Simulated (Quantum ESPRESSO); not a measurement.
## GaAs under changes of volume

One of the cells (27.816 Å³/atom); the others are scaled copies at fixed shape and fractional positions:

```
Ga As
1.0
     5.45633    0.00000    0.00000
     0.00000    2.45426    2.07716
     0.00000   -2.45426    2.07716
Ga As
1 1
Direct
  0.00000 0.13801 0.13801
  0.00000 0.69430 0.69430
```

The cell was built by a generator and needn't be a form met in nature.

```yaml
Program: Quantum ESPRESSO 7.5
Functional: PBE
Potentials_or_basis: SSSP 1.3 efficiency PBE
Cutoff: 952 eV
Density_cutoff: 7619 eV
k_mesh: 5 × 8 × 8
Occupations: fermi-dirac, width 0.05 eV
Spin: no spin polarisation
```

```tsv
volume (Å³/atom)	energy over the lowest point (meV/atom)	pressure (GPa)	largest force (eV/Å)
26.147	827.64	50.5	14.836
26.703	658.86	46.3	14.127
27.259	?	?	?
27.816	361.42	39.1	12.829
28.372	230.59	35.9	12.234
28.928	110.39	33.0	11.672
29.485	0.00	30.3	11.141
```

Q: What does the run at 27.259 Å³/atom give?

A: Energy over the lowest point 503.84 meV/atom; pressure 42.6 GPa; largest force 13.459 eV/Å.

Worked out: A Birch-Murnaghan fit of order 3 (a polynomial in V^(-2/3)) to the other rows has no minimum within the range. It gives 503.96 meV/atom at 27.259 Å³/atom, against the run's 503.84, and -dE/dV = 42.8 GPa, against 42.6.

Energies are extrapolated to zero smearing.

Caveats: forces of over 1 eV/Å show positions far from the minimum, so gaps and moduli don't describe the material at rest; this functional lacks dispersion, which binds the layers, so the pressure and a relaxed spacing across them are unreliable (some runs).

Cost: 7 timed runs behind this (PBE single point; inputs of 2 atoms) took 95 s to 2.4 min of wall time each (median 2.1 min), on one thread of Intel Xeon Platinum 8259CL (Skylake/Cascade Lake). Launch command: `OMP_NUM_THREADS=1 pw.x -in pw.in > pw.out`. The hosts were shared, so the times are rough.
